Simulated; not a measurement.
**Convergence notes, G0W0 on CsI (rocksalt)**

Rocksalt CsI, relaxed with r2SCAN; one-shot G0W0 without spin-orbit coupling. The cell comes from a prototype generator: it can be a known phase or a hypothetical one. Spin polarisation is off.

```
Cs I
1.0
     0.00000    3.89321    3.89321
     3.89321    0.00000    3.89321
     3.89321    3.89321    0.00000
Cs I
1 1
Cartesian
  0.0000 0.0000 0.0000
  3.8932 3.8932 3.8932
```

Gaps are read over the mesh points alone. G0W0 values are finite-basis, finite-mesh values.

| start | potentials | frequency model | mesh | empty bands | screening cutoff (eV) | Kohn-Sham gap (eV) | G0W0 gap (eV) |
| --- | --- | --- | --- | --- | --- | --- | --- |
| r2SCAN | PAW | contour deformation | 4×4×4 | 267 | 100 | 4.48 | 6.26 |
| r2SCAN | PAW | contour deformation | 4×4×4 | 647 | 180 | 4.48 | 6.36 |
| r2SCAN | PAW | contour deformation | 4×4×4 | 1255 | 260 | 4.48 | 6.39 |
| HSE06 | PAW | contour deformation | 4×4×4 | 647 | 180 | 4.89 | 6.52 |
| PBE | PAW | contour deformation | 4×4×4 | 647 | 180 | 3.92 | 6.07 |
| PBE0 | PAW | contour deformation | 4×4×4 | 647 | 180 | 5.59 | 6.75 |
| r2SCAN | PAW | Godby-Needs pole | 4×4×4 | 647 | 180 | 4.48 | 6.31 |
| r2SCAN | PAW | contour deformation | 6×6×6 | 191 | 80 | 4.48 | 6.18 |
| r2SCAN | norm-conserving | contour deformation | 4×4×4 | 647 | 180 | 4.48 | 6.37 |

The quasiparticle gap on this mesh is 6.39 eV (direct at Γ), against 4.48 eV from r2SCAN: +1.91 eV. Renormalisation factors Z lie between 0.81 and 0.86.

Raising bands and cutoff together moves the gap by +0.10 eV (100 to 180 eV), then +0.03 eV (180 to 260 eV); the last step is small, which bounds nothing strictly. Starting from HSE06 (4.89 eV against r2SCAN's 4.48 eV) gives 6.52 eV, +0.16 eV from G0W0@r2SCAN at the same screening cutoff. Starting from PBE (3.92 eV against r2SCAN's 4.48 eV) gives 6.07 eV, -0.29 eV from G0W0@r2SCAN at the same screening cutoff. Starting from PBE0 (5.59 eV against r2SCAN's 4.48 eV) gives 6.75 eV, +0.39 eV from G0W0@r2SCAN at the same screening cutoff. The Godby-Needs plasmon pole differs from contour deformation by -0.05 eV. Norm-conserving potentials (wave cutoff 1230 eV against 500 eV) shift the quasiparticle gap by +0.01 eV and the r2SCAN gap by 0.00 eV. r2SCAN runs take a wave cutoff of 500 eV.

Time and hardware: 9 timed runs behind this (inputs of 2 atoms) needed 31 s to 1.8 min of wall time each (median 46 s), on one NVIDIA H100 GPU, with 2 threads of AMD EPYC 7R13 (Zen 3). The hosts were shared, and the program was a development build.
